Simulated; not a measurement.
# Bi started on an Al site and Bi started on an Al site, 5.36 Å apart on the ideal sites in zincblende AlN, 64 atoms, charge 0

All numbers come from an electronic-structure code (PAW, plane waves, no spin–orbit coupling) at the single k point (¼, ¼, ¼) without its symmetry partners. The atoms were relaxed with PBEsol in a fixed cell; other functionals are single points on those atoms unless said otherwise. The valence top and gap of the host come from its small cell on a dense mesh, with the band extrema sought between the mesh points, lined up by the mean potential, PBEsol gap 3.19 eV, r²SCAN gap 3.94 eV.

Cell: a = 8.755 Å, b = 8.755 Å, c = 8.755 Å, α = 90.00°, β = 90.00°, γ = 90.00°.

Nearest atoms after relaxation, from the placed atom (for vacancies from the middle of the vacant sites): N at 2.21 Å, N at 2.25 Å, N at 2.25 Å, N at 2.30 Å, Al at 3.00 Å, Al at 3.00 Å, Al at 3.04 Å, N at 3.10 Å.

Chemical potentials μ are those of reference phases of the elements at zero temperature by the same functional (the usual solids, diamond for C, grey Sn, and the molecules H2, N2, O2, F2, Cl2, Br2 and S8).

```
functional  E(defect) − E(host) − Σ nμ + q·E_VBM (eV)  monopole (eV)  alignment (eV)  formation energy at E_F = VBM (eV)  moment (μB)                       wall time, shared host
    PBEsol                                      14.11           0.00            0.00                               14.11  0 (no spin)  18 s on 8 threads of EPYC 9R45 (relaxation)
    r²SCAN                                      15.60           0.00            0.00                               15.60  0 (no spin)              7.3 s on 8 threads of EPYC 9R45
```

r²SCAN one-electron levels near the gap (the ten most localised at most), from the host's valence top:

| level (eV) | spin | filling | atoms sharing it | element of the atom with most weight |
| --- | --- | --- | --- | --- |
| -0.17 | both | 2.00 | 29.4 | spread |
| -0.14 | both | 2.00 | 32.7 | spread |
| -0.13 | both | 2.00 | 33.7 | spread |
| 0.11 | both | 2.00 | 32.1 | spread |
| 0.16 | both | 2.00 | 29.1 | spread |
| 0.20 | both | 2.00 | 29.4 | spread |
| 0.34 | both | 2.00 | 21.7 | spread |
| 0.36 | both | 2.00 | 26.1 | spread |
| 2.65 | both | 2.00 | 10.5 | N |
| 2.85 | both | 2.00 | 10.8 | N |

All elements are taken at their own reference at once; growth conditions shift these energies, within the limits that competing phases set.

One k point and a cell of this size can leave errors of several tenths of an eV in such numbers.
